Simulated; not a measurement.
Two states of Cr$_{2}$FeO$_{4}$

```
CELL_PARAMETERS angstrom
0.00000 4.14603 4.14603
4.14603 0.00000 4.14603
4.14603 4.14603 0.00000
ATOMIC_POSITIONS crystal
Fe 0.12500 0.12500 0.12500
Fe 0.87500 0.87500 0.87500
Cr 0.50000 0.50000 0.50000
Cr 0.00000 0.50000 0.50000
Cr 0.50000 0.50000 0.00000
Cr 0.50000 0.00000 0.50000
O 0.26140 0.26140 0.26140
O 0.28420 0.73860 0.73860
O 0.26140 0.26140 0.71580
O 0.73860 0.28420 0.73860
O 0.71580 0.26140 0.26140
O 0.73860 0.73860 0.73860
O 0.26140 0.71580 0.26140
O 0.73860 0.73860 0.28420
```

Method: PBE, with U = 4.01 eV and J = 0.5 eV on Cr d, U = 3.85 eV and J = 0.46 eV on Fe d (all-electron-ortho-atomic projectors); PAW, plane waves to 420 eV, 5×5×5 Γ-centred mesh, gaussian occupations (width 0.035 eV), atoms fixed.

State A: Fe1 down, Fe2 down, Cr3 up, Cr4 up, Cr5 up, Cr6 up (collinear spin). State B: Fe1 up, Fe2 up, Cr3 up, Cr4 down, Cr5 down, Cr6 down (collinear spin).

**Question.** Which state is lower, and how do they differ?

**Answer.** They are level within 1 meV an atom.

```csv
state,free energy (meV/atom),largest moment in a small sphere (μB),net moment (μB/cell),gap on mesh (eV),pressure (GPa),largest force (eV/Å)
A,0.0,3.20,4.00,2.03,14.1,0.25
B,0.9,3.21,2.00,2.10,14.1,0.25
```

Origin: a known structure type with other elements, at an estimated volume, so it need not be a known compound. Caveats: atoms or cell far from equilibrium; gaps of Fe, Co and Ni magnets come out low on these datasets; an odd or shifted mesh can miss the band edges, so this level's true gap may be smaller.

Timing: of two timed runs behind this (inputs of 14 atoms), the shorter took 2.1 min of wall time and the longer 2.5 min, on 2 threads (processor not recorded). The program was a development build.
